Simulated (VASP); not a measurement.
A VASP 6.6.1 single-point calculation on BaO

INCAR

```
ISIF = 2
NBANDS = 15
GGA = 91
LCHARG = .FALSE.
LREAL = .TRUE.
IBRION = -1
NELM = 100
EDIFF = 1E-5
SIGMA = 0.02
LWAVE = .FALSE.
NSW = 0
LASPH = .TRUE.
ENCUT = 520
ISMEAR = -1
PREC = Accurate
```

KPOINTS

```
KPOINTS created by Atomic Simulation Environment
0
Gamma
8 8 8
0 0 0
```

POSCAR

```
Ba O
 1.0000000000000000
     0.0344438548000000    2.7786671095000002    2.7786671095000002
     2.7786671095000002    0.0344438548000000    2.7786671095000002
     2.7786671095000002    2.7786671095000002    0.0344438548000000
 Ba  O
   1   1
Cartesian
  0.0000000000000000  0.0000000000000000  0.0000000000000000
  2.7958890368999989  2.7958890368999989  2.7958890368999989
```

The recommended PBE PAW datasets give the neutral cell 16 valence electrons.

Command

```
mpirun -np 1 vasp_std
```

How does this run end, and what does it give?

It converged. Results: gap between bands v and c on the k mesh 1.93 eV; least direct gap on the k mesh 1.93 eV; pressure -4.6 GPa. Band v is the last that the valence electrons fill when counted band by band, and c is the next.

OSZICAR

```
N       E                     dE             d eps       ncg     rms          rms(c)
DAV:   1     0.803812764048E+02    0.80381E+02   -0.77746E+03  1950   0.980E+02
DAV:   2    -0.105259956101E+02   -0.90907E+02   -0.80374E+02  2775   0.200E+02
DAV:   3    -0.145486727013E+02   -0.40227E+01   -0.39994E+01  2442   0.428E+01
DAV:   4    -0.145927581168E+02   -0.44085E-01   -0.44076E-01  2387   0.460E+00
DAV:   5    -0.145936258621E+02   -0.86775E-03   -0.86774E-03  2363   0.551E-01    0.979E+00
DAV:   6    -0.121243554337E+02    0.24693E+01   -0.90899E+00  2062   0.226E+01    0.637E+00
DAV:   7    -0.118862676400E+02    0.23809E+00   -0.65641E-01  2183   0.637E+00    0.227E+00
DAV:   8    -0.118557249855E+02    0.30543E-01   -0.10434E-01  2398   0.322E+00    0.567E-01
DAV:   9    -0.118550486884E+02    0.67630E-03   -0.10311E-02  2307   0.955E-01    0.168E-01
DAV:  10    -0.118560618209E+02   -0.10131E-02   -0.23707E-03  2104   0.379E-01    0.494E-02
DAV:  11    -0.118560480166E+02    0.13804E-04   -0.15191E-04  2433   0.102E-01    0.268E-02
DAV:  12    -0.118560504506E+02   -0.24340E-05   -0.14070E-05  1982   0.329E-02
   1 F= -.11856050E+02 E0= -.11856050E+02  d E =-.110398E-12
```

On sound settings PBE gives a gap of 1.94 eV on its mesh and a pressure of 3.8 GPa for the intended cell.

Cost: the VASP run behind this (2 atoms in its input) took 55 s on one MPI rank of Intel Xeon Platinum 8488C. The host was shared, so the time is rough.
